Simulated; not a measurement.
This is a single-point calculation with a PAW code on SnSe2 built on the fluorite prototype; the level of theory is HSE06. The cell was relaxed beforehand with r2SCAN.

```yaml
crystal:
  lattice:
    - [0.0, 3.4068553671, 3.4068553671]
    - [3.4068553671, 0.0, 3.4068553671]
    - [3.4068553671, 3.4068553671, 0.0]
  atoms:
    - { symbol: Sn, position: [0.0, 0.0, 0.0] }
    - { symbol: Se, position: [0.25, 0.25, 0.25] }
    - { symbol: Se, position: [0.75, 0.75, 0.75] }
kpoints:
  mp_grid: { grid: [4, 4, 4] }
hamiltonian:
  xc: hse06
scf:
  occupations: { method: fermi_dirac, width: 0.02 }
  n_extra_bands: 4
output:
  forces: true
  stress: true
  eigenvalues: true
  write_density: true
  write_potential: true
  elf: true
  volumetric_format: npy
```

In the abridged output below, numbers in square brackets stand for lines, or ends of lines, that were taken out.
```
scf.n_extra_bands = 4 over 23 filled bands (N_el = 46.0): the run solves 27 bands
Pseudopotential: Sn, paw, valence charge 14, recommended cutoff 420 eV (normal)
Pseudopotential: Se, paw, valence charge 16, recommended cutoff 420 eV (normal)
Functional definition: HSE06
Crystal: 3 atoms, lattice volume = 79.084 Å³
Basis set: ecut = 420 eV, 1471 PW (Γ)
[1]
Exchange kernel: α = 0.2500, screened, ω = 0.2079 Å⁻¹, Wigner–Seitz truncation, v(0) = 1042.7122 eV·Å³, q-mesh 4×4×4
hybrid outer 1: dexx = +2.644e-2 eV, tail = 4.40e-4 eV
hybrid outer 2: dexx = +9.786e-6 eV, tail = 2.36e-7 eV, Δε = 1.03e-2 eV
hybrid outer 3: dexx = +2.833e-9 eV, tail = 3.87e-9 eV, Δε = 2.62e-4 eV, ΔF = 1.85e-17 eV/Å
Free energy (F): -16968.640684 eV
Internal energy: -16968.632284 eV  (E = F + TS)
E sigma→0 (E₀):  -16968.636484 eV
Entropy (-TS):   -0.008401 eV (-2.800 meV/atom)
[2]
--- Forces (eV/Å), atoms counted from 1 ---
  atom   1  Sn      0.00000      0.00000      0.00000
  atom   2  Se      0.00000      0.00000      0.00000
  atom   3  Se      0.00000      0.00000      0.00000
--- Stress (GPa, compression-positive) ---
       -1.088398       0.000000       0.000000
        0.000000      -1.088398       0.000000
        0.000000       0.000000      -1.088398
  P = ⅓ Tr σ = -1.0884 GPa (-10.884 kbar)
--- Band table (eV; the first three rows and the last of 8) ---
[3]
```

The rows of the band table are 0: (0, 0, 0) = Γ, 1: (0, 0, 1/4), 2: (0, 0, -1/2) = L, 7: (1/4, -1/2, -1/4) = W.

Task: Fill in the blanks. They hold the Fermi energy and the band table, the symmetry found.

Result:
```
[1]
Symmetry: 48 space group operations
Space group: Fm-3m (ITA 225)
[2]
Fermi energy:    8.315008 eV
[3]
  k-point 0: bands = […, 4.0445, 4.8797, 4.8797, 4.8797, 6.4481, 6.4481, 6.4481, 10.6255, 10.6255, 10.6255]
  k-point 1: bands = […, 1.9999, 4.6667, 4.6667, 4.8401, 6.1415, 6.1415, 8.7672, 11.4416, 11.4416, 11.6871]
  k-point 2: bands = […, 0.9229, 4.5336, 4.5336, 4.9071, 5.7715, 5.7715, 9.6412, 12.8963, 12.8963, 14.5626]
  k-point 7: bands = […, -0.6180, 2.5290, 4.9789, 4.9789, 8.1103, 8.5897, 8.6483, 12.0986, 13.3880, 13.3880]
```
The trailing digits, and the zero of the energies, depend on the potentials and thresholds.

With HSE06 the bands overlap by 2.14 eV (counted from 1, band 23 peaks at W and band 24 bottoms out at Γ): no gap. (Only one starting filling was tried, which a hybrid may keep.) Edges are sought over the mesh and the listed points. The mean pressure is -1.1 GPa (compression positive), so HSE06 would shrink the cell's volume. The stress of a hybrid is loosely converged here.

Run as `dft run input.yaml --threads 2 --pin off --max-ram 2211MiB --backend cpu --events-out ev --progress --plain --runs-dir out`.

Task: What wall time did it need on 2 threads of Intel(R) Xeon(R) Platinum 8488C (Sapphire Rapids) (shared host), and what peak of host memory did it reach?

Result: About 31 s, with a peak of 1 GiB.

Spin-unpolarised throughout. Whether this structure exists isn't addressed.

No spin-orbit coupling is included; it can move band edges with weight on the heavy atoms by tenths of an eV.

Overlapping bands make a metal at that level, for which these meshes are coarse; small forces, stresses and energy differences are uncertain.

The meshes of the hybrids are coarse, so their gaps aren't converged to the digits shown.
